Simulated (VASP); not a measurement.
Crystal: GaBAs2.

```
Ga B As
1.0
     2.63180    5.26359    2.63180
    -2.63180   -2.63180    5.26359
     5.26359   -5.26359    0.00000
Ga B As
4 4 8
Direct
  0.00000 0.00000 0.50000
  0.50000 0.25000 0.87500
  0.00000 0.00000 0.00000
  0.50000 0.25000 0.37500
  0.00000 0.50000 0.75000
  0.00000 0.50000 0.25000
  0.50000 0.75000 0.62500
  0.50000 0.75000 0.12500
  0.12500 0.18750 0.78125
  0.12500 0.18750 0.28125
  0.12500 0.68750 0.53125
  0.62500 0.43750 0.65625
  0.62500 0.93750 0.90625
  0.12500 0.68750 0.03125
  0.62500 0.43750 0.15625
  0.62500 0.93750 0.40625
```

The cell comes from a database or a generator and needn't be the stable form of this composition.

```yaml
Program: VASP 6.6.1
Task: relaxation of cell and atoms
Functional: PBEsol
Potentials_or_basis: VASP PAW PBE potentials, release 64 (Ga_d, B, As)
Cutoff: 600 eV
k_mesh: 2 × 2 × 2
Occupations: gaussian, width 0.02 eV
Spin: no spin polarisation
```

At the start: pressure 1.4 GPa; volume 18.23 Å³/atom.

**Question.** How do energy, volume and symmetry change on relaxing?

**Answer.** Over 30 steps the energy falls by 226.6 meV/atom and the volume is 17.69 Å³/atom (-3.0 %); space group Cm (No. 8, to 0.05 Å).

The path:
| step | energy change (eV) | largest force (eV/Å) | pressure (GPa) | volume (Å³) |
| --- | --- | --- | --- | --- |
| 1 | 0.0000 | 3.6410 | 1.39 | 291.66 |
| 2 | -2.7644 | 1.3541 | -3.78 | 298.35 |
| 3 | -2.9536 | 0.9285 | -4.74 | 300.69 |
| 4 | -3.4044 | 1.0243 | 2.53 | 277.11 |
| 5 | -3.4331 | 0.9001 | 0.90 | 281.46 |
| 6 | -3.5797 | 0.3187 | 0.49 | 281.86 |
| 7 | -3.5820 | 0.3277 | 0.45 | 281.91 |
| 8 | -3.6000 | 0.3062 | -0.38 | 284.13 |
| 9 | -3.6017 | 0.2366 | -0.20 | 283.63 |
| 10 | -3.6116 | 0.1752 | -0.06 | 283.23 |
| 11 | -3.6168 | 0.1162 | 0.13 | 282.67 |
| 12 | -3.6212 | 0.0599 | -0.04 | 283.13 |
| 13 | -3.6213 | 0.0585 | -0.01 | 283.06 |
| 14 | -3.6226 | 0.0606 | -0.03 | 283.14 |
| 15 | -3.6227 | 0.0535 | -0.03 | 283.13 |
| 16 | -3.6234 | 0.0345 | 0.02 | 283.01 |
| 17 | -3.6236 | 0.0489 | 0.05 | 282.90 |
| 18 | -3.6241 | 0.0406 | 0.00 | 283.03 |
| 19 | -3.6244 | 0.0320 | -0.06 | 283.19 |
| 20 | -3.6245 | 0.0314 | -0.07 | 283.25 |
| 21 | -3.6248 | 0.0163 | -0.03 | 283.11 |
| 22 | -3.6249 | 0.0158 | -0.04 | 283.07 |
| 23 | -3.6249 | 0.0173 | -0.01 | 283.07 |
| 24 | -3.6249 | 0.0104 | 0.01 | 282.99 |
| 25 | -3.6249 | 0.0080 | 0.03 | 282.96 |
| 26 | -3.6250 | 0.0061 | -0.01 | 283.07 |
| 27 | -3.6250 | 0.0069 | -0.01 | 283.05 |
| 28 | -3.6250 | 0.0058 | -0.02 | 283.06 |
| 29 | -3.6250 | 0.0072 | -0.01 | 283.06 |
| 30 | -3.6250 | 0.0034 | -0.01 | 283.05 |

Final structure:
```cif
data_structure
_symmetry_space_group_name_H-M 'P 1'
_symmetry_Int_Tables_number 1
_cell_length_a 6.3211
_cell_length_b 6.4413
_cell_length_c 7.3632
_cell_angle_alpha 90.003
_cell_angle_beta 106.904
_cell_angle_gamma 98.929
_cell_volume 283.05
loop_
_atom_site_label
_atom_site_type_symbol
_atom_site_fract_x
_atom_site_fract_y
_atom_site_fract_z
_atom_site_occupancy
Ga1 Ga 0.99150 0.99439 0.49748 1
Ga2 Ga 0.50890 0.25409 0.87806 1
Ga3 Ga 0.99150 0.99439 0.99748 1
Ga4 Ga 0.50890 0.25409 0.37806 1
B1 B 0.00948 0.51563 0.75273 1
B2 B 0.00948 0.51563 0.25273 1
B3 B 0.49206 0.73062 0.62283 1
B4 B 0.49206 0.73062 0.12283 1
As1 As 0.10678 0.22219 0.77633 1
As2 As 0.10678 0.22219 0.27633 1
As3 As 0.14302 0.66631 0.53534 1
As4 As 0.66008 0.47011 0.66578 1
As5 As 0.58818 0.89665 0.89645 1
As6 As 0.14302 0.66631 0.03534 1
As7 As 0.66008 0.47011 0.16578 1
As8 As 0.58818 0.89665 0.39645 1
```

Caveat: the k mesh is coarse (spacing up to 0.52 Å⁻¹), so the values aren't converged; the PAW data sets were made with another functional, which shifts forces and pressure a little.

Cost: the PBEsol cell relaxation behind this (16 atoms in its input) took 17 min (wall time) on 8 MPI ranks of AMD EPYC 7R13 (Zen 3). Command: `mpirun -np 8 vasp_std > vasp.out`. The host was shared, so the time is rough.
